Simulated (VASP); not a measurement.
## Mesh, vacuum, cutoff and functional for the (0 0 1) face of NbAs

How far does the level below the vacuum of the (0 0 1) face of NbAs depend on the numerical settings, and how far on the functional? The start is a cell from a database of measured crystal structures.

Main program and level: VASP 6.6.1; PBE; plane waves and PAW (As, Nb_pv), in the first sound run; inputs show where later runs differ.

### Step 1. The structure

The cell holds 8 atoms: 4 As and 4 Nb. Its edges and angles: a = 3.452 Å, b = 3.452 Å, c = 24.741 Å, α = 90.0°, β = 90.0°, γ = 90.0°. It derives from NbAs. The (0 0 1) slab of NbAs, cut from the database cell. Vacuum lies along c.

Structure file:

```
As Nb
1.0
     3.45170    0.00000    0.00000
     0.00000    3.45170    0.00000
     0.00000    0.00000   24.74112
As Nb
4 4
Direct
  0.00000 0.00000 0.30314
  0.50000 0.00000 0.42116
  0.50000 0.50000 0.53918
  0.00000 0.50000 0.65721
  0.50000 0.50000 0.34279
  0.00000 0.50000 0.46082
  0.00000 0.00000 0.57884
  0.50000 0.00000 0.69686
```

### Step 2. The base run

The base run sets the number that all others are held against.

Contents of INCAR:

```
SYSTEM = NbAs
PREC = Normal
ENCUT = 350
EDIFF = 1E-06
NELM = 120
ISMEAR = 0
SIGMA = 0.05
LREAL = .FALSE.
ALGO = Normal
GGA = PE
NBANDS = 40
LASPH = .TRUE.
LORBIT = 11
LWAVE = .FALSE.
LCHARG = .FALSE.
KPAR = 4
IDIPOL = 3
LDIPOL = .TRUE.
DIPOL = 0.5 0.5 0.5
LVHAR = .TRUE.
LVACPOTAV = .TRUE.
NEDOS = 1500
```

Contents of POSCAR:

```
NbAs
1.0
    3.4517000000      0.0000000000      0.0000000000
    0.0000000000      3.4517000000      0.0000000000
    0.0000000000      0.0000000000     24.7411200000
As Nb
4 4
Direct
    0.0000000000      0.0000000000      0.3031390700
    0.5000000000      0.0000000000      0.4211612100
    0.5000000000      0.5000000000      0.5391833500
    0.0000000000      0.5000000000      0.6572054900
    0.5000000000      0.5000000000      0.3427945100
    0.0000000000      0.5000000000      0.4608166500
    0.0000000000      0.0000000000      0.5788387900
    0.5000000000      0.0000000000      0.6968609300
```

Contents of KPOINTS:

```
Automatic mesh
0
Gamma
8 8 1
0 0 0
```

Potentials, in the order of the species: As and Nb_pv (PBE family, release 64).

The run is started by

```bash
$ mpirun -np 4 vasp_std
```

What it wrote:

```text
[banner, memory and clock lines left out]
running    4 mpi-ranks, on    1 nodes
 distrk:  each k-point on    1 cores,    4 groups
 distr:  one band on    1 cores,    1 groups

 POSCAR found type information on POSCAR AsNb
 POSCAR found :  2 types and       8 ions
 LDA part: xc-table for (Slater+PW92), standard interpolation
 POSCAR, INCAR and KPOINTS ok, starting setup
 FFT: planning ... GRIDC
 FFT: planning ... GRID_SOFT
 FFT: planning ... GRID
 WAVECAR not read
 entering main loop
       N       E                     dE             d eps       ncg     rms          rms(c)
DAV:   1     0.527935236488E+03    0.52794E+03   -0.25632E+04  2472   0.105E+03
DAV:   2    -0.207303701084E+02   -0.54867E+03   -0.53180E+03  2672   0.528E+02
DAV:   3    -0.649199722649E+02   -0.44190E+02   -0.42686E+02  3168   0.133E+02
DAV:   4    -0.666387216899E+02   -0.17187E+01   -0.16629E+01  3056   0.251E+01
DAV:   5    -0.667130816024E+02   -0.74360E-01   -0.73441E-01  3336   0.489E+00    0.370E+01
DAV:   6    -0.100902995983E+03   -0.34190E+02   -0.15571E+02  3240   0.572E+01    0.281E+01
DAV:   7    -0.147819088486E+03   -0.46916E+02   -0.14990E+03  3640   0.112E+02    0.916E+01
DAV:   8    -0.181104118605E+03   -0.33285E+02   -0.28799E+02  3080   0.870E+01    0.446E+01
DAV:   9    -0.633363998599E+02    0.11777E+03   -0.34487E+02  3520   0.991E+01    0.272E+01
DAV:  10    -0.622471511276E+02    0.10892E+01   -0.12390E+02  2992   0.511E+01    0.196E+01
DAV:  11    -0.627977745842E+02   -0.55062E+00   -0.37388E+01  3040   0.271E+01    0.143E+01
DAV:  12    -0.624632095442E+02    0.33457E+00   -0.75778E+00  2912   0.143E+01    0.971E+00
DAV:  13    -0.621735607942E+02    0.28965E+00   -0.72323E-01  3304   0.406E+00    0.811E+00
DAV:  14    -0.617839439872E+02    0.38962E+00   -0.39599E-01  3200   0.345E+00    0.615E+00
DAV:  15    -0.615970130106E+02    0.18693E+00   -0.32247E-01  3200   0.315E+00    0.426E+00
DAV:  16    -0.615147470137E+02    0.82266E-01   -0.11478E-01  2784   0.212E+00    0.348E+00
DAV:  17    -0.615010480552E+02    0.13699E-01   -0.21724E-02  3200   0.110E+00    0.310E+00
DAV:  18    -0.614904181335E+02    0.10630E-01   -0.62686E-03  2432   0.382E-01    0.300E+00
DAV:  19    -0.614797002113E+02    0.10718E-01   -0.11802E-02  2776   0.558E-01    0.269E+00
DAV:  20    -0.614798809099E+02   -0.18070E-03   -0.17925E-03  3032   0.223E-01    0.268E+00
DAV:  21    -0.614770363045E+02    0.28446E-02   -0.13278E-03  2656   0.229E-01    0.256E+00
DAV:  22    -0.614768019240E+02    0.23438E-03   -0.32727E-04  2928   0.109E-01    0.252E+00
DAV:  23    -0.614762156712E+02    0.58625E-03   -0.19633E-04  2544   0.766E-02    0.247E+00
DAV:  24    -0.614746506299E+02    0.15650E-02   -0.37122E-04  2720   0.100E-01    0.238E+00
DAV:  25    -0.614741929178E+02    0.45771E-03   -0.67954E-05  2696   0.399E-02    0.234E+00
DAV:  26    -0.614736439022E+02    0.54902E-03   -0.46844E-05  2416   0.274E-02    0.228E+00
DAV:  27    -0.614739473429E+02   -0.30344E-03   -0.56506E-05  3016   0.464E-02    0.225E+00
DAV:  28    -0.614737036199E+02    0.24372E-03   -0.36384E-05  2744   0.311E-02    0.220E+00
DAV:  29    -0.614730951391E+02    0.60848E-03   -0.35485E-05  2864   0.361E-02    0.210E+00
DAV:  30    -0.614721179893E+02    0.97715E-03   -0.56473E-05  2864   0.544E-02    0.201E+00
DAV:  31    -0.614696546638E+02    0.24633E-02   -0.43304E-04  2936   0.153E-01    0.179E+00
DAV:  32    -0.614660101313E+02    0.36445E-02   -0.13082E-03  2960   0.263E-01    0.140E+00
DAV:  33    -0.614632280410E+02    0.27821E-02   -0.16258E-03  2984   0.276E-01    0.951E-01
DAV:  34    -0.614627641068E+02    0.46393E-03   -0.52818E-04  2904   0.114E-01    0.820E-01
DAV:  35    -0.614627606854E+02    0.34214E-05   -0.27355E-05  2960   0.346E-02    0.822E-01
DAV:  36    -0.614627610045E+02   -0.31906E-06   -0.51913E-07  1648   0.472E-03
|                                                                             |
|           W    W    AA    RRRRR   N    N  II  N    N   GGGG   !!!           |
|           W    W   A  A   R    R  NN   N  II  NN   N  G    G  !!!           |
|           W    W  A    A  R    R  N N  N  II  N N  N  G       !!!           |
|           W WW W  AAAAAA  RRRRR   N  N N  II  N  N N  G  GGG   !            |
|           WW  WW  A    A  R   R   N   NN  II  N   NN  G    G                |
|           W    W  A    A  R    R  N    N  II  N    N   GGGG   !!!           |
|                                                                             |
|     Did not find any points to average over, which means that no vacuum     |
|     field-free region was found. Please increase the size of  your cell     |
|     in the dimension of the dipole correction to obtain accurate            |
|     workfunction values.                                                    |
|                                                                             |

   1 F= -.61462761E+02 E0= -.61460447E+02  d E =-.462726E-02
|                                                                             |
|           W    W    AA    RRRRR   N    N  II  N    N   GGGG   !!!           |
|           W    W   A  A   R    R  NN   N  II  NN   N  G    G  !!!           |
|           W    W  A    A  R    R  N N  N  II  N N  N  G       !!!           |
|           W WW W  AAAAAA  RRRRR   N  N N  II  N  N N  G  GGG   !            |
|           WW  WW  A    A  R   R   N   NN  II  N   NN  G    G                |
|           W    W  A    A  R    R  N    N  II  N    N   GGGG   !!!           |
|                                                                             |
|     Did not find any points to average over, which means that no vacuum     |
|     field-free region was found. Please increase the size of  your cell     |
|     in the dimension of the dipole correction to obtain accurate            |
|     workfunction values.                                                    |
|                                                                             |
```

Elapsed: 39 s, on 4 MPI ranks of Intel Xeon 6975P-C (Granite Rapids), shared host; peak memory 1.1 GiB; 2.3 min of CPU time.

The logs omit lines about the potential files and the build; timing stands in the text.

Parts of OUTCAR (step 2):

```text
ion  position               nearest neighbor table
   1  0.000  0.000  0.303-   5 2.63   5 2.63   5 2.63   5 2.63
   2  0.500  0.000  0.421-   5 2.60   5 2.60   6 2.63   6 2.63   6 2.63   6 2.63
   3  0.500  0.500  0.539-   6 2.60   6 2.60   7 2.63   7 2.63   7 2.63   7 2.63
   4  0.000  0.500  0.657-   7 2.60   7 2.60   8 2.63   8 2.63   8 2.63   8 2.63
   5  0.500  0.500  0.343-   2 2.60   2 2.60   1 2.63   1 2.63   1 2.63   1 2.63   6 3.39   6 3.39

  LATTYP: Found a simple tetragonal cell.
 ALAT       =     3.4517000000
 C/A-ratio  =     7.1678071675

 Subroutine GETGRP returns: Found  4 space group operations
 (whereof  4 operations were pure point group operations)

The static configuration has the point symmetry C_2v.

 Found     25 irreducible k-points:

   k-points           NKPTS =     25   k-points in BZ     NKDIM =     25   number of bands    NBANDS=     40

   dimension x,y,z NGX =    16 NGY =   16 NGZ =  120
   dimension x,y,z NGXF=    32 NGYF=   32 NGZF=  240

   ENCUT  =  350.0 eV  25.72 Ry    5.07 a.u.   5.27  5.27 37.74*2*pi/ulx,y,z

   NELECT =      64.0000    total number of electrons

 k-points in reciprocal lattice and weights: Automatic mesh
   0.00000000  0.00000000  0.00000000       0.016
   0.12500000  0.00000000  0.00000000       0.031
   0.00000000  0.12500000  0.00000000       0.031
   0.25000000  0.00000000  0.00000000       0.031
   0.00000000  0.25000000  0.00000000       0.031
   0.37500000  0.00000000  0.00000000       0.031
   0.00000000  0.37500000  0.00000000       0.031
   0.50000000  0.00000000  0.00000000       0.016
   0.00000000  0.50000000  0.00000000       0.016
[...]
-0.37500000  0.50000000  0.00000000       0.031
   0.50000000  0.50000000  0.00000000       0.016

 dipolmoment           0.000000      0.000000     -0.080202 electrons x Angstroem

 average (electrostatic) potential at core
       1 -53.3764       2 -53.8668       3 -53.9599       4 -53.9809       5 -40.2981
       6 -40.2495       7 -40.3033       8 -40.4165

 E-fermi :   0.6374

 k-point     1 :       0.0000    0.0000    0.0000
  band No.  band energies     occupation
    ...
     29      -0.3651      2.00000
     30      -0.3395      2.00000
     31       0.4056      2.00000
     32       0.4384      2.00000
     33       0.6048      1.64282
     34       1.4535      0.00000
     35       1.6479      0.00000
     36       1.8337      0.00000
     37       1.9542      0.00000
     38       2.5440      0.00000
    ...

 k-point     2 :       0.1250    0.0000    0.0000
  band No.  band energies     occupation
    ...
     29      -0.6171      2.00000
     30      -0.2552      2.00000
     31       0.0647      2.00000
     32       0.4573      2.00000
     33       0.6608      0.50746
     34       1.2301      0.00000
     35       1.3805      0.00000
     36       1.6756      0.00000
     37       2.1123      0.00000
     38       2.4701      0.00000
    ...

 k-point     3 :       0.0000    0.1250    0.0000
  band No.  band energies     occupation
    ...
     29      -0.6240      2.00000
     30      -0.2467      2.00000
     31      -0.1601      2.00000
     32       0.5002      1.99990
     33       0.6279      1.21114
     34       1.2532      0.00000
     35       1.3886      0.00000
     36       1.7403      0.00000
     37       2.1249      0.00000
     38       2.1946      0.00000
    ...

  Total       -0.4999172      0.6729090      2.5383734      0.0000000      0.0000000      0.0000000
  in kB       -2.7172099      3.6574757     13.7968724      0.0000000      0.0000000      0.0000000
  external PRESSURE =       4.9123794 kB  Pullay stress =       0.0000000 kB

  energy-cutoff  :      350.00
  volume of cell :      294.77
      direct lattice vectors                 reciprocal lattice vectors
     3.451700000  0.000000000  0.000000000     0.289712316  0.000000000  0.000000000
     0.000000000  3.451700000  0.000000000     0.000000000  0.289712316  0.000000000
     0.000000000  0.000000000 24.741120000     0.000000000  0.000000000  0.040418542

 POSITION                                       TOTAL-FORCE (eV/Angst)
 -----------------------------------------------------------------------------------
      0.00000      0.00000      7.50000         0.000000      0.000000     -0.247199
      1.72585      0.00000     10.42000         0.000000      0.000000      0.214680
      1.72585      1.72585     13.34000         0.000000      0.000000      0.138441
      0.00000      1.72585     16.26000         0.000000      0.000000      1.052284
      1.72585      1.72585      8.48112         0.000000      0.000000     -0.287756
      0.00000      1.72585     11.40112         0.000000      0.000000     -0.025328
      0.00000      0.00000     14.32112         0.000000      0.000000     -0.017972
      1.72585      0.00000     17.24112         0.000000      0.000000     -0.827150
 -----------------------------------------------------------------------------------
    total drift:                                0.000000      0.000000      0.009494

  FREE ENERGIE OF THE ION-ELECTRON SYSTEM (eV)
  ---------------------------------------------------
  free  energy   TOTEN  =       -61.4627610045 eV

  energy  without entropy=      -61.4581337422  energy(sigma->0) =      -61.46044737

 total charge
# of ion       s       p       d       tot
------------------------------------------
    1        1.237   1.547   0.037   2.822
    2        1.200   1.642   0.076   2.918
    3        1.201   1.642   0.077   2.920
    4        1.198   1.619   0.085   2.902
    5        0.308   6.313   3.038   9.659
    6        0.307   6.330   3.102   9.739
    7        0.305   6.328   3.098   9.731
    8        0.287   6.196   3.023   9.506
--------------------------------------------------
tot          6.044  31.618  12.536  50.198

[... 3 further parts left out ...]
```

Numbers from this step:

| Item | Value |
| --- | --- |
| electronic cycles | 36 |
| electrons | 64 |
| free energy (TOTEN) | -61.4628 eV |
| energy at zero smearing | -61.4604 eV |
| Fermi energy | 0.6374 eV |
| labelled metallic, from the levels on this mesh | yes |
| dipole moment | 0, 0, -0.08020 e·Å |
| highest filled level below the vacuum | 4.006 eV |

The planar average of the electrostatic potential oscillates, so the rows of the table below give means over windows of 2.99 Å about each position, cut where the curve ends. Its maxima inside the range that stand out by 2 % of the span (Å: eV): 3.0: 5.22, 9.5: -1.19, 12.4: -1.28, 15.4: -1.35. Its minima: 7.8: -11.3, 10.7: -11.5, 13.7: -11.6, 16.6: -11.5.

Zero at the Fermi level. The planar average of the electrostatic potential by height; means over each step:

| height (Å) | planar average of the electrostatic potential (eV) |
| --- | --- |
| 1.50 | 5.18 |
| 4.49 | 5.10 |
| 7.48 | -4.70 |
| 10.46 | -6.25 |
| 13.46 | -6.31 |
| 16.45 | -6.24 |
| 19.44 | 2.81 |
| 22.43 | 4.00 |

Density of states in the PAW spheres, an atom over height of the layer and energy from the Fermi level.

Ten even steps from '0' (0.00 states/eV) to '9' (2.04 states/eV), each cell a mean:
```
02010106
12020209
13030206
25060606
14040504
12020201
14121101
14242322
24232422
12232422
23121221
12111121
11111111
01111111
00121211
00122211
00000000
00000000
00000000
00000000
00000000
00000000
```
Columns: height of the layer (Å) from 7.5 to 17.2 (not evenly spaced); rows upwards: energy from the Fermi level (eV) from -7.9 to 0.5.

Force by atom:

| atom | x (eV/Å) | y (eV/Å) | z (eV/Å) | size |
| --- | --- | --- | --- | --- |
| As1 | 0.00 | 0.00 | -0.25 | 0.25 |
| As2 | 0.00 | 0.00 | 0.21 | 0.21 |
| As3 | 0.00 | 0.00 | 0.14 | 0.14 |
| As4 | 0.00 | 0.00 | 1.05 | 1.05 |
| Nb5 | 0.00 | 0.00 | -0.29 | 0.29 |
| Nb6 | 0.00 | 0.00 | -0.03 | 0.03 |
| Nb7 | 0.00 | 0.00 | -0.02 | 0.02 |
| Nb8 | 0.00 | 0.00 | -0.83 | 0.83 |

The highest filled level lies 4.01 eV below the vacuum at the upper face.

Only the dipole across the slab is computed (IDIPOL = 3); zeros along the plane are no results.

EDIFF was met while the residual of the charge density, rms(c), still stood at 0.08, so the density had not settled and the numbers of this run are doubtful.

The map of layer states is cut here 0.5 eV above the Fermi level, so it leaves out the states above that.

VASP counts the dipole in electrons times Å, so a positive number points the physical dipole along −c.

(Part 1 of 6 ends here.)

[Lines on the potential files, build, host, timing and source positions are cut from VASP's logs without a mark.]

[Logs are printed without paths, hosts, clocks, repeated set-up lines and the standing remarks that a program may print on its own settings, such as how far it seeks lower states.]

[Hosts, paths, dates, database ids (printed as entryN), source tags and the programs' standing remarks are cut or masked in the printed files.]

[In band tables of VASP the shares of atoms and orbitals are scaled to a sum of 1 inside the atoms' spheres.]

[Runs that stopped without an error message from VASP are left out.]
